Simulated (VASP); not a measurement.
# Pt: nudged elastic band

Pt, slab, 28 atoms in the cell. PBE, nudged elastic band; PAW potentials Pt (PBE set).

Path: a Pt adatom on Pt(100) takes the place of a surface atom, which moves up to the diagonal hollow site; Moving images: 1.

## Input

INCAR.step1:
```
PREC = Normal
ENCUT = 250
EDIFF = 1E-6
ISMEAR = 1
SIGMA = 0.1
LREAL = F
LASPH = T
NELM = 100
ALGO = Normal
LWAVE = F
LCHARG = F
IBRION = 2
NSW = 100
ISIF = 2
EDIFFG = -0.02
POTIM = 0.5
```

INCAR.step3:
```
PREC = Normal
ENCUT = 250
EDIFF = 1E-6
ISMEAR = 1
SIGMA = 0.1
LREAL = F
LASPH = T
NELM = 100
ALGO = Normal
LWAVE = F
LCHARG = F
IBRION = 1
POTIM = 0.3
NSW = 100
EDIFFG = -0.05
SPRING = -5
IMAGES = 1
```

KPOINTS:
```
k-points
0
Gamma
  2 2 1
```

00/POSCAR:
```
Pt
1.0
    8.3193941234      0.0000000000      0.0000000000
    0.0000000000      8.3193941234      0.0000000000
    0.0000000000      0.0000000000     19.0918000000
Pt
28
Selective dynamics
Direct
    0.0000000000      0.0000000000      0.3142710483  F F F
    0.3333333333      0.0000000000      0.3142710483  F F F
    0.6666666667      0.0000000000      0.3142710483  F F F
    0.0000000000      0.3333333333      0.3142710483  F F F
    0.3333333333      0.3333333333      0.3142710483  F F F
    0.6666666667      0.3333333333      0.3142710483  F F F
    0.0000000000      0.6666666667      0.3142710483  F F F
    0.3333333333      0.6666666667      0.3142710483  F F F
    0.6666666667      0.6666666667      0.3142710483  F F F
    0.1666666667      0.1666666667      0.4156555640  T T T
    0.5004843961      0.1666666667      0.4152191895  T T T
    0.8328489372      0.1666666667      0.4152191895  T T T
    0.1666666667      0.5004843961      0.4152191895  T T T
    0.5011587901      0.5011587901      0.4168853038  T T T
    0.8321745432      0.5011587901      0.4168853038  T T T
    0.1666666667      0.8328489372      0.4152191895  T T T
    0.5011587901      0.8321745432      0.4168853038  T T T
    0.8321745432      0.8321745432      0.4168853038  T T T
    0.9929213838      0.9929213838      0.5180122314  T T T
    0.3404119495      0.9929213838      0.5180122314  T T T
    0.6666666667      0.0010261305      0.5178076313  T T T
    0.9929213838      0.3404119495      0.5180122314  T T T
    0.3404119495      0.3404119495      0.5180122314  T T T
    0.6666666667      0.3323072028      0.5178076313  T T T
    0.0010261305      0.6666666667      0.5178076313  T T T
    0.3323072028      0.6666666667      0.5178076313  T T T
    0.6666666667      0.6666666667      0.5199255278  T T T
    0.1666666667      0.1666666667      0.6027403949  T T T
```

01/POSCAR:
```
Pt
1.0
    8.3193941234      0.0000000000      0.0000000000
    0.0000000000      8.3193941234      0.0000000000
    0.0000000000      0.0000000000     19.0918000000
Pt
28
Selective dynamics
Direct
    0.0000000000      0.0000000000      0.3142710483  F F F
    0.3333333333      0.0000000000      0.3142710483  F F F
    0.6666666667      0.0000000000      0.3142710483  F F F
    0.0000000000      0.3333333333      0.3142710483  F F F
    0.3333333333      0.3333333333      0.3142710483  F F F
    0.6666666667      0.3333333333      0.3142710483  F F F
    0.0000000000      0.6666666667      0.3142710483  F F F
    0.3333333333      0.6666666667      0.3142710483  F F F
    0.6666666667      0.6666666667      0.3142710483  F F F
    0.1658218201      0.1658218201      0.4154413392  T T T
    0.5002430074      0.1664707806      0.4151189189  T T T
    0.8335508435      0.1654882664      0.4154180784  T T T
    0.1664707806      0.5002430074      0.4151189189  T T T
    0.5008916904      0.5008916904      0.4154554903  T T T
    0.8330236358      0.5012204169      0.4154324206  T T T
    0.1654882664      0.8335508435      0.4154180784  T T T
    0.5012204169      0.8330236358      0.4154324206  T T T
    0.8332618173      0.8332618173      0.4165569466  T T T
    0.9946100952      0.9946100952      0.5184286594  T T T
    0.3405993272      0.9889549483      0.5161415897  T T T
    0.6669157110     -0.0001906486      0.5176722712  T T T
    0.9889549483      0.3405993272      0.5161415897  T T T
    0.4311678197      0.4311678197      0.5677541085  T T T
    0.6777068805      0.3260130460      0.5161735083  T T T
   -0.0001906486      0.6669157110      0.5176722712  T T T
    0.3260130460      0.6777068805      0.5161735083  T T T
    0.6720513332      0.6720513332      0.5184810797  T T T
    0.2354953211      0.2354953211      0.5677429258  T T T
```

02/POSCAR:
```
Pt
1.0
    8.3193941234      0.0000000000      0.0000000000
    0.0000000000      8.3193941234      0.0000000000
    0.0000000000      0.0000000000     19.0918000000
Pt
28
Selective dynamics
Direct
    0.0000000000      0.0000000000      0.3142710483  F F F
    0.3333333333      0.0000000000      0.3142710483  F F F
    0.6666666667      0.0000000000      0.3142710483  F F F
    0.0000000000      0.3333333333      0.3142710483  F F F
    0.3333333333      0.3333333333      0.3142710483  F F F
    0.6666666667      0.3333333333      0.3142710483  F F F
    0.0000000000      0.6666666667      0.3142710483  F F F
    0.3333333333      0.6666666667      0.3142710483  F F F
    0.6666666667      0.6666666667      0.3142710483  F F F
    0.1656015353      0.1656015353      0.4168672442  T T T
    0.5000000000      0.1662768309      0.4152286306  T T T
    0.8343984647      0.1656015353      0.4168672442  T T T
    0.1662768309      0.5000000000      0.4152286306  T T T
    0.5000000000      0.5000000000      0.4156688908  T T T
    0.8337231691      0.5000000000      0.4152286306  T T T
    0.1656015353      0.8343984647      0.4168672442  T T T
    0.5000000000      0.8337231691      0.4152286306  T T T
    0.8343984647      0.8343984647      0.4168672442  T T T
    1.0000000000      1.0000000000      0.5198585504  T T T
    0.3342410073      1.0000000000      0.5177809156  T T T
    0.6657589927      0.0000000000      0.5177809156  T T T
    1.0000000000      0.3342410073      0.5177809156  T T T
    0.5000000000      0.5000000000      0.6027915315  T T T
    0.6737311708      0.3262688292      0.5180474955  T T T
    0.0000000000      0.6657589927      0.5177809156  T T T
    0.3262688292      0.6737311708      0.5180474955  T T T
    0.6737311708      0.6737311708      0.5180474955  T T T
    0.3262688292      0.3262688292      0.5180474955  T T T
```

POSCAR.step1:
```
Pt
1.0
    8.3193941234      0.0000000000      0.0000000000
    0.0000000000      8.3193941234      0.0000000000
    0.0000000000      0.0000000000     19.0918000000
Pt
28
Selective dynamics
Direct
    0.0000000000      0.0000000000      0.3142710483  F F F
    0.3333333333      0.0000000000      0.3142710483  F F F
    0.6666666667      0.0000000000      0.3142710483  F F F
    0.0000000000      0.3333333333      0.3142710483  F F F
    0.3333333333      0.3333333333      0.3142710483  F F F
    0.6666666667      0.3333333333      0.3142710483  F F F
    0.0000000000      0.6666666667      0.3142710483  F F F
    0.3333333333      0.6666666667      0.3142710483  F F F
    0.6666666667      0.6666666667      0.3142710483  F F F
    0.1666666667      0.1666666667      0.4169800647  T T T
    0.5000000000      0.1666666667      0.4169800647  T T T
    0.8333333333      0.1666666667      0.4169800647  T T T
    0.1666666667      0.5000000000      0.4169800647  T T T
    0.5000000000      0.5000000000      0.4169800647  T T T
    0.8333333333      0.5000000000      0.4169800647  T T T
    0.1666666667      0.8333333333      0.4169800647  T T T
    0.5000000000      0.8333333333      0.4169800647  T T T
    0.8333333333      0.8333333333      0.4169800647  T T T
    0.0000000000      0.0000000000      0.5196890812  T T T
    0.3333333333      0.0000000000      0.5196890812  T T T
    0.6666666667      0.0000000000      0.5196890812  T T T
    0.0000000000      0.3333333333      0.5196890812  T T T
    0.3333333333      0.3333333333      0.5196890812  T T T
    0.6666666667      0.3333333333      0.5196890812  T T T
    0.0000000000      0.6666666667      0.5196890812  T T T
    0.3333333333      0.6666666667      0.5196890812  T T T
    0.6666666667      0.6666666667      0.5196890812  T T T
    0.1666666667      0.1666666667      0.6142652120  T T T
```

POSCAR.step2:
```
Pt
1.0
    8.3193941234      0.0000000000      0.0000000000
    0.0000000000      8.3193941234      0.0000000000
    0.0000000000      0.0000000000     19.0918000000
Pt
28
Selective dynamics
Direct
    0.0000000000      0.0000000000      0.3142710483  F F F
    0.3333333333      0.0000000000      0.3142710483  F F F
    0.6666666667      0.0000000000      0.3142710483  F F F
    0.0000000000      0.3333333333      0.3142710483  F F F
    0.3333333333      0.3333333333      0.3142710483  F F F
    0.6666666667      0.3333333333      0.3142710483  F F F
    0.0000000000      0.6666666667      0.3142710483  F F F
    0.3333333333      0.6666666667      0.3142710483  F F F
    0.6666666667      0.6666666667      0.3142710483  F F F
    0.1666666667      0.1666666667      0.4169800647  T T T
    0.5000000000      0.1666666667      0.4169800647  T T T
    0.8333333333      0.1666666667      0.4169800647  T T T
    0.1666666667      0.5000000000      0.4169800647  T T T
    0.5000000000      0.5000000000      0.4169800647  T T T
    0.8333333333      0.5000000000      0.4169800647  T T T
    0.1666666667      0.8333333333      0.4169800647  T T T
    0.5000000000      0.8333333333      0.4169800647  T T T
    0.8333333333      0.8333333333      0.4169800647  T T T
    0.0000000000      0.0000000000      0.5196890812  T T T
    0.3333333333      0.0000000000      0.5196890812  T T T
    0.6666666667      0.0000000000      0.5196890812  T T T
    0.0000000000      0.3333333333      0.5196890812  T T T
    0.5000000000      0.5000000000      0.6142652120  T T T
    0.6666666667      0.3333333333      0.5196890812  T T T
    0.0000000000      0.6666666667      0.5196890812  T T T
    0.3333333333      0.6666666667      0.5196890812  T T T
    0.6666666667      0.6666666667      0.5196890812  T T T
    0.3333333333      0.3333333333      0.5196890812  T T T
```

Commands (each step's output is kept before the next begins):
```
cat potpaw_PBE.64/Pt/POTCAR > POTCAR
cp INCAR.step1 INCAR
cp POSCAR.step1 POSCAR
mpirun -np 8 vasp_std > vasp.out
cp POSCAR.step2 POSCAR
mpirun -np 8 vasp_std > vasp.out
# 00 and 02 hold the relaxed ends; the images between are interpolated (pair-distance (IDPP))
cp INCAR.step3 INCAR
mpirun -np 8 vasp_std > vasp.out
```

## Result

- Barrier (eV): 0.575
- Barrier of the reverse step (eV): 0.578
- Energy of the second end over the first (eV): -0.003
- Top of the path (share of its length): 0.50
- Length of the path (Å): 3.81
- Steps of the band: 11
- Ionic steps, all stages: 37
- Electronic steps, all stages: 557

Energy along the relaxed band:

| Image | Distance along the path (Å) | Energy above the first end (eV) | Slope along the path (eV/Å) | Largest force across the path (eV/Å) |
|---|---|---|---|---|
| 0 | 0.000 | 0.000 | relaxed end |  |
| 1 | 1.907 | 0.575 | -0.003 | 0.047 |
| 2 | 3.814 | -0.003 | relaxed end |  |

The slab is face-centred cubic Pt(100), in-plane cell 8.32 × 8.32 Å, with 2 × 2 k points.

The two ends have the same energy within 0.01 eV.

Limits: the slab is thin and the surface cell small, so the value carries both errors; a single image in the middle can't show two humps with a dip between them, and says nothing of the springs.

VASP 6.6.1 took 3141 s on 8 cores (Intel Xeon Platinum 8375C @ 2.90GHz (Ice Lake)), a shared host.
